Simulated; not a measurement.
# Trial structures of HfNb₂CN₂: starts and ends

The calculation used DFT PBE, scalar-relativistic, plane waves, PAW. Settings: cutoff 420 eV, Γ-centred meshes spaced at most about 0.3 Å⁻¹, and about 0.25 Å⁻¹ or finer for metals (2π included), Gaussian smearing. No spin polarisation in the final relaxations.

Each guess was relaxed in cell and atoms at zero pressure, within the symmetry of its start. These are static total energies at zero pressure. Coordination counts C or N atoms around Hf and Nb (for each partner element, those within 1.25 times its shortest distance or 1.15 times the sum of covalent radii, where it is the nearest in units of that sum or under 1.3; the shortest distance is added where it exceeds 1.18 times the sum of covalent radii).

| guess | made from | start group | V start (Å³/atom) | end group | V end (Å³/atom) | coordination at the end | gap on mesh (eV) | E over the lowest end (meV/atom) |
| --- | --- | --- | --- | --- | --- | --- | --- | --- |
| 1 | Zr2SiTe2As type | P-4m2 | 14.5 | P-4m2 | 12.9 | Hf 4, Nb 5 | 0 | 0 |
| 2 | TbNi2B2C type | I4/mmm | 12.5 | I4/mmm | 13.4 | Hf 4, Nb 5 | 0 | 2 |
| 3 | DyNi2B2C type | I4/mmm | 12.5 | I4/mmm | 14.4 | Hf 4, Nb 4 | 0 | 850 |
| 4 | CeB2Ir2Rh type | Cmmm | 13.4 | ? | ? | ? | ? | ? |

Guess 4 as it starts:

Space group Cmmm (No. 65). a = 5.467 Å, b = 9.466 Å, c = 3.101 Å, α = 90.00°, β = 90.00°, γ = 90.00°
| atom | site | symmetry | x | y | z |
| --- | --- | --- | --- | --- | --- |
| Hf | 2b | mmm | 0.5000 | 0.0000 | 0.0000 |
| Nb | 4i | m2m | 0.5000 | 0.3330 | 0.0000 |
| C | 2d | mmm | 0.0000 | 0.0000 | 0.5000 |
| N | 4f | ..2/m | 0.2500 | 0.2500 | 0.5000 |

Task: Fill in the missing row: what does this guess relax into, and where does it rank?

Result: It ends in space group Cmmm (No. 65), with a = 5.247 Å, b = 9.956 Å, c = 2.916 Å, 12.7 Å³/atom and no gap. It lies 0.31 eV/atom over the lowest end, above guess 2 and below guess 3. Counting C or N atoms around Hf and Nb, this end has Hf 12 from 3.0 Å, Nb 6 and the lowest (guess 1) has Hf 4, Nb 5.

```
Hf Nb C N
1.0
     2.62367   -4.97783    0.00000
     2.62367    4.97783    0.00000
     0.00000    0.00000    2.91589
Hf Nb C N
1 2 1 2
Direct
  0.50000 0.50000 0.00000
  0.16761 0.83239 0.00000
  0.83239 0.16761 0.00000
  0.00000 0.00000 0.50000
  0.00000 0.50000 0.50000
  0.50000 0.00000 0.50000
```

Formation energies are uncorrected and refer to the elements' standard structures at the same level (N₂ as a molecule).

Task: Is the lowest end bound against the elements?

Result: Yes: its formation energy is −0.47 eV/atom. Whether it is stable depends on the other phases of the system, which aren't compared here.

For metals, differences of a few meV/atom aren't resolved. Spin–orbit coupling, which can matter for Hf, is left out. The reference form of C is held partly by dispersion forces, which this level lacks. Cells relaxed within their symmetry can be saddle points. A lower structure may well exist outside this small set. Some structure types and database cells were kept out of the candidates from the start, so a known form may be missing.

Run times: 4 of the runs behind this (PBE cell relaxation; inputs of 6 atoms) needed 4.1 to 9.2 min of wall time each, on one thread of Arm Neoverse N1. Launch command: `dft run input.yaml --threads 1 --pin off --max-ram 2560MiB --backend cpu --events-out ev --progress --plain --runs-dir out`. The hosts were shared, and the program was a development build.
